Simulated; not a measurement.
# Energy ranking of HfTi₂S₅ structures

Level of theory: DFT PBE, scalar-relativistic, plane waves, PAW. All cells share a 420 eV cutoff and Γ-centred k meshes spaced at most about 0.3 Å⁻¹ (about 0.25 or finer for metals, 2π included). No spin polarisation.

The zero of energy is the elements' standard structures at the same level; no fitted shifts are applied.

Temperature and zero-point effects are left out. The comparison covers the computed candidates alone. Weakly bound directions are ill-defined at this level, which has no dispersion term (P-3m1, P3m1), and this can change margins and order among such cells. Spin–orbit coupling, which can matter for Hf, is left out. The reference form of S is held partly by dispersion forces, which this level lacks.

Invented guesses were relaxed alike, and ends that match in structure were merged. ΔE counts from the first row. Coordination counts S atoms around Hf and Ti (those within 1.25 times the shortest such distance or 1.15 times the sum of covalent radii). The ends were matched against large subsets of the Crystallography Open Database and the Materials Project, so a missing match doesn't prove that a structure is unreported.

```
#                         reached from  type and space group  atoms  Å³/atom  coordination  ΔE (meV/atom)  gap on mesh (eV)  in databases
1  a cell proposed by chemical analogy       P-3m1 (No. 164)      8     22.2    Hf 6, Ti 6              0              0.00      no match
2  a cell proposed by chemical analogy        P3m1 (No. 156)      8     21.6    Hf 6, Ti 6             64              0.00      no match
3                          random cell      P4/mmm (No. 123)      8     15.7   Hf 12, Ti 8            590              0.00      no match
```

The lowest: Space group P-3m1 (No. 164), trigonal, a = 3.552 Å, c = 16.248 Å. Around Hf lie 6 S at 2.54 Å; around Ti lie 6 S at 2.44–2.50 Å; S on a site of symmetry 3m has 3 Hf at 2.54 Å; S on a second site of symmetry 3m has 3 Ti at 2.44 Å; S on a site of symmetry -3m is surrounded by 6 Ti at 2.50 Å. Its energy over the elements is −1.41 eV/atom. A negative formation energy is needed for stability but isn't enough: competing phases decide. An observed structure of this formula, if there is one, may be missing.

```yaml
crystal:
  lattice:
    - [3.55168, 0.00000, 0.00000]
    - [-1.77584, 3.07585, 0.00000]
    - [0.00000, 0.00000, 16.24823]
  atoms:
    - { symbol: Hf, position: [0.00000, 0.00000, 0.50000] }
    - { symbol: Ti, position: [0.33333, 0.66667, 0.08854] }
    - { symbol: Ti, position: [0.66667, 0.33333, 0.91146] }
    - { symbol: S, position: [0.33333, 0.66667, 0.40823] }
    - { symbol: S, position: [0.66667, 0.33333, 0.59177] }
    - { symbol: S, position: [0.66667, 0.33333, 0.17016] }
    - { symbol: S, position: [0.33333, 0.66667, 0.82985] }
    - { symbol: S, position: [0.00000, 0.00000, 0.00000] }
```

The second: Space group P3m1 (No. 156), trigonal, a = 3.525 Å, c = 16.021 Å. Hf has 6 S at 2.52–2.57 Å, 6 Hf at 3.52 Å and 3 Ti at 3.62 Å; Ti on its first site has 6 S at 2.45–2.46 Å; Ti on its second site has 6 S at 2.44–2.48 Å, 6 Ti at 3.52 Å and 3 Hf at 3.62 Å; S on its first site has 3 Ti at 2.45 Å; 4 more sites not described. Counting S atoms around Hf and Ti, the first and the second both have Hf 6, Ti 6. Cells relaxed within their symmetry can be saddle points.

```
CELL_PARAMETERS angstrom
3.52499 0.00000 0.00000
-1.76250 3.05274 0.00000
0.00000 0.00000 16.02120
ATOMIC_POSITIONS crystal
Hf 0.00000 0.00000 0.90867
Ti 0.33333 0.66667 0.49802
Ti 0.66667 0.33333 0.09541
S 0.66667 0.33333 0.41241
S 0.00000 0.00000 0.58403
S 0.00000 0.00000 0.17888
S 0.66667 0.33333 0.81611
S 0.33333 0.66667 0.00646
```

Some candidate types were left out of the draw beforehand, so a known form may be missing.
